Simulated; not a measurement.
Theory: DFT PBE, scalar-relativistic, plane waves, PAW. All cells share a 420 eV cutoff and Γ-centred k meshes spaced about 0.3 Å⁻¹ or finer (0.25 for metals, 2π included). No spin polarisation.

Structures of Si2Sn3, relaxed with PBE:

A. Space group I4/mmm (No. 139), tetragonal, a = 3.397 Å, c = 21.460 Å. Si has 4 Si at 2.46 Å and 1 Sn at 2.71 Å; around Sn on a site of symmetry 4/mmm lie 12 Sn at 3.40 Å; around Sn on a site of symmetry 4mm lie 1 Si at 2.71 Å and 8 Sn at 3.40 Å.

B. Space group R-3m (No. 166), trigonal, a = 4.066 Å, c = 25.450 Å. Si is surrounded by 6 Sn at 2.74–2.89 Å; Sn on a site of symmetry 3m is surrounded by 3 Si at 2.74 Å; Sn on a site of symmetry -3m is surrounded by 6 Si at 2.89 Å.

C. Space group R-3m (No. 166), trigonal, a = 4.364 Å, c = 53.861 Å. Si on its first site has 1 Si at 2.37 Å and 3 Sn at 2.66 Å; around Si on its second site lie 1 Si at 2.37 Å and 3 Si at 2.60 Å; around Sn on its first site lie 4 Sn at 2.78–2.84 Å; Sn on its second site has 4 Sn at 2.78–2.87 Å; 1 more site not described.

With PBE the energies per atom relative to A are: B +9 meV, C −93 meV.

Question: Does r2SCAN, as single points on these cells at 500 eV, keep the order?

Answer: The order changes from C < A < B to C < B < A.

| cell | group | coarse PBE screen (meV/atom, to 10) | PBE, fine mesh (meV/atom) | r2SCAN at the PBE cell (meV/atom) | r2SCAN pressure (GPa) | gap PBE (eV) | gap r2SCAN (eV) |
| --- | --- | --- | --- | --- | --- | --- | --- |
| A | I4/mmm | 0 | 0 | 0 | -1.2 | 0.00 | 0.00 |
| B | R-3m | -10 | 9 | -43 | -1.4 | 0.00 | 0.00 |
| C | R-3m | -70 | -93 | -221 | -1.6 | 0.00 | 0.00 |

Energies count from A, gaps are read on the mesh, and pressure is positive in compression.

Even the lowest cell shown lies +0.16 eV/atom against the elements' standard structures at this level. For metals, differences of a few meV/atom aren't resolved. Cells relaxed within their symmetry can be saddle points.

Wall time of the runs with 5 to 10 atoms in the input, where recorded: r2SCAN single point (3 runs), 48 s to 6.3 min each on one thread; PBE cell relaxation (3 runs), 1.9 to 3.1 min each on 1 to 4 threads. They ran on Arm Neoverse V2 or Intel Xeon Platinum 8488C (Sapphire Rapids). Launch command of the longest: `dft run input.yaml --threads 1 --pin off --max-ram 2560MiB --backend cpu --events-out ev --progress --plain --runs-dir out`. Each time covers all that its run computed. The hosts were shared, and the program was a development build.
